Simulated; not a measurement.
EuCl2, relaxation

input.yaml:

```yaml
crystal:
  lattice:
    - [3.46156187, 3.46156187, 0.0]
    - [-3.46156187, 3.46156187, 0.0]
    - [0.0, 0.0, 6.92312375]
  atoms:
    - { symbol: Eu, position: [0.0, 0.0, 0.0], spin: 7.0 }
    - { symbol: Eu, position: [0.5, 0.5, 0.5], spin: 7.0 }
    - { symbol: Cl, position: [0.5, 0.0, 0.25] }
    - { symbol: Cl, position: [0.0, 0.5, 0.75] }
    - { symbol: Cl, position: [0.5, 0.0, 0.75] }
    - { symbol: Cl, position: [0.0, 0.5, 0.25] }
kpoints:
  mp_grid: { grid: [5, 5, 4], shift: [0, 0, 0] }
magnetization:
  spin_polarized: true
scf:
  occupations: { method: gaussian, width: 0.0275 }
  lower_state_search: "off"
hamiltonian:
  pseudopotentials: { kind: paw }
  xc: r2scan
basis:
  ecutwfc: 500
  fft_grid_basis: typed
relax:
  max_steps: 40
  cell: { p_target: 0.0 }
output:
  forces: true
  stress: true
  eigenvalues: true
  bader: true
  populations: true
  elf: true
  write_potential: true
  volumetric_format: npy
  dos:
    e_range: [-12, 8]
    de: 0.05
    projected: { site_lists: { Cl: [Cl], Eu: [Eu] } }
  write_density: true
checkpoint:
  read: saved_state
```

Launch command:

```bash
dft run input.yaml --threads 2 --pin off --max-ram 4096MiB --backend cpu --events-out ev --progress --plain --runs-dir out
```

Origin of the cell: a known structure type with other elements, at an estimated volume, so it need not be a known compound.

The saved state is a converged single point of the same cell, with its larger moments on Eu1 up, Eu2 up.

Steps («new basis» is an SCF on plane waves selected anew at the same cell):

```csv
step,ΔF (meV/atom),max force component (eV/Å),P (GPa),volume (Å³),SCF iterations,step was
1,0.0,0.000,0.39,165.91,10,accepted
2,-0.2,0.000,-0.05,167.75,10,accepted
3,-0.2,0.000,0.00,167.52,9,accepted
4,-0.3,0.000,0.00,167.52,7,new basis
```

The starting structure.

Space group Fm-3m (No. 225); the run's cell has a = 4.895 Å, b = 4.895 Å, c = 6.923 Å, α = 90.00°, β = 90.00°, γ = 90.00°. Shortest distances: Cl–Eu 3.00 Å, Cl–Cl 3.46 Å.

After:

Space group Fm-3m (No. 225); the run's cell has a = 4.911 Å, b = 4.911 Å, c = 6.945 Å, α = 90.00°, β = 90.00°, γ = 90.00°. Shortest distances: Cl–Eu 3.01 Å, Cl–Cl 3.47 Å.

```yaml
crystal:
  lattice:
    - [3.47273, 3.47273, 0.00000]
    - [-3.47273, 3.47273, 0.00000]
    - [0.00000, 0.00000, 6.94548]
  atoms:
    - { symbol: Eu, position: [0.00000, 0.00000, 0.00000] }
    - { symbol: Eu, position: [0.50000, 0.50000, 0.50000] }
    - { symbol: Cl, position: [0.50000, 0.00000, 0.25000] }
    - { symbol: Cl, position: [0.00000, 0.50000, 0.75000] }
    - { symbol: Cl, position: [0.50000, 0.00000, 0.75000] }
    - { symbol: Cl, position: [0.00000, 0.50000, 0.25000] }
```

| Quantity | Value |
| --- | --- |
| Free energy lowered by | 0.3 meV/atom |
| Volume change | 0.97 % |
| Final pressure | 0.00 GPa |
| Relaxation steps listed | 4 |
| Site moments at the end (small spheres, which read low) | Eu1 +6.9, Eu2 +6.9 μB |
| Total moment | 14.00 μB |

Caveats: f shells without a U or exact exchange are poorly placed; no spin-orbit coupling, though heavy elements are present; the relaxation held the start's symmetry, so the end may be a saddle point.

It ran for 100 s of wall time on 2 CPU thread(s) of a shared host, from a saved density.
